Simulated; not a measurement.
Theory: DFT PBE, scalar-relativistic, plane waves, PAW, and for the lanthanide a 4f-in-core norm-conserving potential. All cells share a 690 eV cutoff and Γ-centred k meshes spaced at most about 0.3 Å⁻¹ (about 0.25 or finer for metals, 2π included). No spin polarisation.

Each guess is relaxed in cell and atoms at zero pressure, on a coarse mesh first where it starts far from rest and then on a converged one. The steps can't lower the symmetry of the start, but it can rise. Energies are static (0 K, no zero-point motion).

Two unrelaxed guesses for HoAuCl4:

A.

```cif
data_structure
_symmetry_space_group_name_H-M 'P-6m2'
_symmetry_Int_Tables_number 187
_cell_length_a 6.3513
_cell_length_b 6.3513
_cell_length_c 4.7499
_cell_angle_alpha 90.000
_cell_angle_beta 90.000
_cell_angle_gamma 120.000
_cell_volume 165.94
loop_
_atom_site_label
_atom_site_type_symbol
_atom_site_symmetry_multiplicity
_atom_site_Wyckoff_symbol
_atom_site_fract_x
_atom_site_fract_y
_atom_site_fract_z
_atom_site_occupancy
Ho1 Ho 1 a 0.00000 0.00000 0.00000 1
Au1 Au 1 c 0.33333 0.66667 0.00000 1
Cl1 Cl 1 e 0.66667 0.33333 0.00000 1
Cl2 Cl 3 k 0.99187 0.49594 0.50000 1
```

B.

```cif
data_structure
_symmetry_space_group_name_H-M 'F-43m'
_symmetry_Int_Tables_number 216
_cell_length_a 8.6209
_cell_length_b 8.6209
_cell_length_c 8.6209
_cell_angle_alpha 90.000
_cell_angle_beta 90.000
_cell_angle_gamma 90.000
_cell_volume 640.70
loop_
_atom_site_label
_atom_site_type_symbol
_atom_site_symmetry_multiplicity
_atom_site_Wyckoff_symbol
_atom_site_fract_x
_atom_site_fract_y
_atom_site_fract_z
_atom_site_occupancy
Ho1 Ho 4 c 0.25000 0.25000 0.25000 1
Au1 Au 4 a 0.00000 0.00000 0.00000 1
Cl1 Cl 16 e 0.87501 0.37501 0.12499 1
```

**Question.** Where do they end, and which end is lower?

**Answer.** B ends lower, by 105 meV/atom. A: P-6m2 at 27.7 Å³/atom → P-6m2 at 23.5 Å³/atom; B: F-43m at 26.7 Å³/atom → F-43m at 22.2 Å³/atom. Counting Cl atoms around Au and Ho (those within 1.25 times the shortest such distance or 1.15 times the sum of covalent radii, 1.27 where that leaves under three; the shortest distance is added where it exceeds 1.18 times the sum of covalent radii), the end of A has Ho 15 from 3.5 Å, Au 6 and the end of B has Ho 12, Au 12 from 3.4 Å. End of A. Conventional cell: a = 6.083 Å, c = 4.409 Å. Around Ho lie 3 Au at 3.51 Å, 3 Cl at 3.51 Å and 12 Cl at 3.76 Å; Au is surrounded by 6 Cl at 2.79 Å, 3 Ho at 3.51 Å and 3 Cl at 3.51 Å; Cl on a site of symmetry -6m2 is surrounded by 6 Cl at 2.85 Å, 3 Ho at 3.51 Å and 3 Au at 3.51 Å; 1 more site not described. End of B. Conventional cell: a = 8.105 Å. Ho is surrounded by 12 Cl at 3.36 Å and 4 Au at 3.51 Å; around Au lie 12 Cl at 3.36 Å and 4 Ho at 3.51 Å; around Cl lie 6 Cl at 2.86–2.87 Å, 3 Au at 3.36 Å and 3 Ho at 3.36 Å.

Ends held by symmetry can be saddle points. Neither end is the lowest form computed: that has space group P4/mmm (No. 123) and lies 0.92 eV/atom below the better end. Spin–orbit coupling, which can matter for Au, is left out. Some candidate types were left out of the draw beforehand, so a known form may be missing.

The lanthanide is trivalent by construction, without f bands, f moments or other valences.
